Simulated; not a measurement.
Level of theory: DFT PBE, scalar-relativistic, plane waves, PAW. All cells share a 420 eV cutoff and Γ-centred k meshes spaced at most about 0.3 Å⁻¹ (about 0.25 or finer for metals, 2π included). No spin polarisation.

Temperature and zero-point effects are left out.

Task: Which of these relaxed structures of LiTa₄O is the lowest in energy?
A.

```xyz
6
Lattice="2.8874 0.0000 0.0000 -1.4437 2.5006 0.0000 0.0000 0.0000 13.4082" Properties=species:S:1:pos:R:3 pbc="T T T"
Li    0.0000    0.0000    6.7041
Ta    1.4437    0.8335    9.3158
Ta    0.0000    0.0000   11.8454
Ta    0.0000    0.0000    1.5629
Ta    1.4437    0.8335    4.0924
O     1.4437    0.8335    0.0000
```

B.

```xyz
6
Lattice="3.7397 -4.0664 0.0000 3.7397 4.0664 0.0000 0.0000 0.0000 3.0537" Properties=species:S:1:pos:R:3 pbc="T T T"
Li    3.7397    0.0000    1.5268
Ta    3.7397   -1.8629    0.0000
Ta    5.9921    0.0000    1.5268
Ta    3.7397    1.8629    0.0000
Ta    1.4873    0.0000    1.5268
O     0.0000    0.0000    0.0000
```

C.

```xyz
6
Lattice="6.8329 0.0000 0.0000 0.0000 6.8329 0.0000 0.0000 0.0000 2.6901" Properties=species:S:1:pos:R:3 pbc="T T T"
Li    3.4164    3.4164    1.3451
Ta    4.7907    0.0000    1.3451
Ta    2.0422    0.0000    1.3451
Ta    0.0000    4.7907    1.3451
Ta    0.0000    2.0422    1.3451
O     0.0000    0.0000    1.3451
```

Result: A. The next of these, B, lies 0.55 eV/atom higher. Forms: A P-6m2; B Cmmm; C P4/mmm. Counting Li or Ta atoms around O (for each partner element, those within 1.25 times its shortest distance or 1.15 times the sum of covalent radii, where it is the nearest in units of that sum or under 1.3): A has O 6; B has O 6; C has O 4. All come from invented guesses.

Spin–orbit coupling, which can matter for Ta, is left out. A magnetic state wasn't ruled out in cells without spin, among them P-6m2, Cmmm, P4/mmm. Cells relaxed within their symmetry can be saddle points. Some types were kept out of the candidates beforehand, so the set may lack a known form.
